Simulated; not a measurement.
BaZn2As2, a known structure type with other elements, at an estimated volume

```xyz
5
Lattice="0.0000 4.4640 0.0000 4.4640 0.0000 0.0000 2.2320 2.2320 -5.2701" Properties=species:S:1:pos:R:3 pbc="T T T"
Ba    0.0000    0.0000    0.0000
Zn    2.2320    4.4640   -2.6351
Zn    4.4640    2.2320   -2.6351
As    2.2320    2.2320   -1.2206
As    4.4640    4.4640   -4.0495
```

Level: LDA, spin-orbit coupling; 420 eV; 6×6×6 Γ-centred mesh; methfessel-paxton occupations (width 0.0709 eV); the program, fixed geometry.

The state carries no moments; the state need not be the lowest.

Electronic structure: It is a metal, with about 1.3 states/eV a cell as the mean within 0.25 eV of the Fermi level.
Formation energy: -0.47 eV an atom against the elements' usual phases (free molecules for gases, crystals otherwise, with no correction for O₂ or N₂), so it is bound against them; other compounds may still compete. Relaxing would lower it.
Forces: The largest is on As4 (and as large on other atoms): 1.87 eV/Å, components (0.00, 0.00, -1.87). It makes 180° with the line to a nearest neighbour, As5 at 2.44 Å, pointing away from it.
Charges: Bader charges in e: Ba +1.12, Zn +0.17, As -0.73. In the mean Ba gives up most and As takes most.
Stress: The pressure is 0.7 GPa (compression positive), so with the atoms held at these fractions the cell would first expand; the forces are large, so a full relaxation may end otherwise. The principal stresses -2.7, -2.7, 7.5 GPa differ, so its shape would change too.

Origin: a known structure type with other elements, at an estimated volume, so it need not be a known compound. Caveats: atoms or cell far from equilibrium.

Run time: the run behind this (5 atoms in its input) took 83 s of wall time on 2 threads (processor not recorded). The program was a development build.
